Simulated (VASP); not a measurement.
# CoO: Hubbard U by linear response

CoO, I4/mmm (no. 139), 16 atoms in the cell. PBE, linear-response Hubbard U; PAW potentials Co, O (PBE set).

Shifted element: Co; Shifted shell (l): 2; Cell repeated: 2 × 2 × 1; Shifts (eV): -0.2, 0.2; Shifts on single spins too: yes.

## Input

INCAR.step1:
```
  ALGO = Normal
  AMIX = 0.2
  AMIX_MAG = 0.8
  BMIX = 1E-4
  BMIX_MAG = 1E-4
  EDIFF = 1E-7
  ENCUT = 450
  GGA = PE
  ISMEAR = 0
  ISPIN = 2
  LASPH = True
  LCHARG = True
  LMAXMIX = 4
  LORBIT = 11
  LREAL = False
  LWAVE = True
  MAGMOM = 3 3 3 3 -3 -3 -3 -3 0 0 0 0 0 0 0 0
  NELM = 200
  PREC = Accurate
  SIGMA = 0.05
```

INCAR.step2, as INCAR.step1 but for:
```
- LCHARG = True
- LWAVE = True
+ ICHARG = 11
+ ISTART = 1
+ LCHARG = False
+ LDAU = True
+ LDAUJ = -0.2 0 0
+ LDAUL = 2 -1 -1
+ LDAUPRINT = 1
+ LDAUTYPE = 3
+ LDAUU = -0.2 0 0
+ LWAVE = False
```

INCAR.step3, as INCAR.step2 but for:
```
- ICHARG = 11
+ ICHARG = 1
```

INCAR.step4, as INCAR.step3 but for:
```
- ICHARG = 1
- LDAUJ = -0.2 0 0
- LDAUU = -0.2 0 0
+ ICHARG = 11
+ LDAUJ = 0.2 0 0
+ LDAUU = 0.2 0 0
```

INCAR.step5, as INCAR.step4 but for:
```
- ICHARG = 11
+ ICHARG = 1
```

INCAR.step6, as INCAR.step5 but for:
```
- ICHARG = 1
- LDAUJ = 0.2 0 0
- LDAUU = 0.2 0 0
+ ICHARG = 11
+ LDAUJ = 0 0 0
+ LDAUU = -0.2 0 0
```

INCAR.step7, as INCAR.step6 but for:
```
- ICHARG = 11
+ ICHARG = 1
```

INCAR.step8, as INCAR.step7 but for:
```
- ICHARG = 1
- LDAUU = -0.2 0 0
+ ICHARG = 11
+ LDAUU = 0.2 0 0
```

INCAR.step9, as INCAR.step8 but for:
```
- ICHARG = 11
+ ICHARG = 1
```

INCAR.step10, as INCAR.step9 but for:
```
- ICHARG = 1
- LDAUJ = 0 0 0
- LDAUU = 0.2 0 0
+ ICHARG = 11
+ LDAUJ = -0.2 0 0
+ LDAUU = 0 0 0
```

INCAR.step11, as INCAR.step10 but for:
```
- ICHARG = 11
+ ICHARG = 1
```

INCAR.step12, as INCAR.step11 but for:
```
- ICHARG = 1
- LDAUJ = -0.2 0 0
+ ICHARG = 11
+ LDAUJ = 0.2 0 0
```

INCAR.step13, as INCAR.step12 but for:
```
- ICHARG = 11
+ ICHARG = 1
```

KPOINTS:
```
k-points
0
Gamma
  4 4 4
```

POSCAR:
```
CoO
1.0
    3.0160000000     -3.0160000000     -4.2144950754
   -3.0160000000     -3.0160000000      4.2144950754
   -3.0160000000      0.0000000000     -4.2144950754
Co Co O
1 7 8
Direct
    0.2500000000      0.2500000000      0.5000000000
    0.2500000000      0.7500000000      0.5000000000
    0.7500000000      0.2500000000      0.5000000000
    0.7500000000      0.7500000000      0.5000000000
    0.0000000000      0.0000000000      0.0000000000
    0.0000000000      0.5000000000      0.0000000000
    0.5000000000      0.0000000000      0.0000000000
    0.5000000000      0.5000000000      0.0000000000
    0.1250000000      0.3750000000      0.2500000000
    0.1250000000      0.8750000000      0.2500000000
    0.6250000000      0.3750000000      0.2500000000
    0.6250000000      0.8750000000      0.2500000000
    0.3750000000      0.1250000000      0.7500000000
    0.3750000000      0.6250000000      0.7500000000
    0.8750000000      0.1250000000      0.7500000000
    0.8750000000      0.6250000000      0.7500000000
```

Commands (each step's output is kept before the next begins):
```
cat potpaw_PBE.64/Co/POTCAR potpaw_PBE.64/Co/POTCAR potpaw_PBE.64/O/POTCAR > POTCAR
cp INCAR.step1 INCAR
mpirun -np 4 vasp_std > vasp.out
cp CHGCAR CHGCAR.0
cp WAVECAR WAVECAR.0
cp INCAR.step2 INCAR
mpirun -np 4 vasp_std > vasp.out
cp CHGCAR.0 CHGCAR
cp WAVECAR.0 WAVECAR
cp INCAR.step3 INCAR
mpirun -np 4 vasp_std > vasp.out
cp CHGCAR.0 CHGCAR
cp WAVECAR.0 WAVECAR
cp INCAR.step4 INCAR
mpirun -np 4 vasp_std > vasp.out
cp CHGCAR.0 CHGCAR
cp WAVECAR.0 WAVECAR
cp INCAR.step5 INCAR
mpirun -np 4 vasp_std > vasp.out
cp CHGCAR.0 CHGCAR
cp WAVECAR.0 WAVECAR
cp INCAR.step6 INCAR
mpirun -np 4 vasp_std > vasp.out
cp CHGCAR.0 CHGCAR
cp WAVECAR.0 WAVECAR
cp INCAR.step7 INCAR
mpirun -np 4 vasp_std > vasp.out
cp CHGCAR.0 CHGCAR
cp WAVECAR.0 WAVECAR
cp INCAR.step8 INCAR
mpirun -np 4 vasp_std > vasp.out
cp CHGCAR.0 CHGCAR
cp WAVECAR.0 WAVECAR
cp INCAR.step9 INCAR
mpirun -np 4 vasp_std > vasp.out
cp CHGCAR.0 CHGCAR
cp WAVECAR.0 WAVECAR
cp INCAR.step10 INCAR
mpirun -np 4 vasp_std > vasp.out
cp CHGCAR.0 CHGCAR
cp WAVECAR.0 WAVECAR
cp INCAR.step11 INCAR
mpirun -np 4 vasp_std > vasp.out
cp CHGCAR.0 CHGCAR
cp WAVECAR.0 WAVECAR
cp INCAR.step12 INCAR
mpirun -np 4 vasp_std > vasp.out
cp CHGCAR.0 CHGCAR
cp WAVECAR.0 WAVECAR
cp INCAR.step13 INCAR
mpirun -np 4 vasp_std > vasp.out
```

## Result

- U (eV): 6.0
- U from spin-resolved response (eV): 5.2
- J from spin-resolved response (eV): 0.4
- Bare response (electrons/eV): 2.243
- Relaxed response (electrons/eV): 0.155

Electrons in the shifted shell, density kept fixed:

| Shift (eV) | Electrons |
|---|---|
| -0.20 | 6.696 |
| 0.00 | 7.170 |
| 0.20 | 7.593 |

Electrons in the shifted shell, density relaxed:

| Shift (eV) | Electrons |
|---|---|
| -0.20 | 7.140 |
| 0.00 | 7.170 |
| 0.20 | 7.202 |

Limits: The slopes are limited by the printed digits (0.001 electrons) and by how far each density was converged; images of the shifted atom lie 5.2 Å apart, and larger cells weren't run; the unshifted state has no gap; one step of the last printed digit moves U by about 0.1 eV.

VASP 6.6.1 took 4171 s on 4 cores (Intel Xeon Platinum 8259CL @ 2.50GHz (Skylake/Cascade Lake)), a shared host.
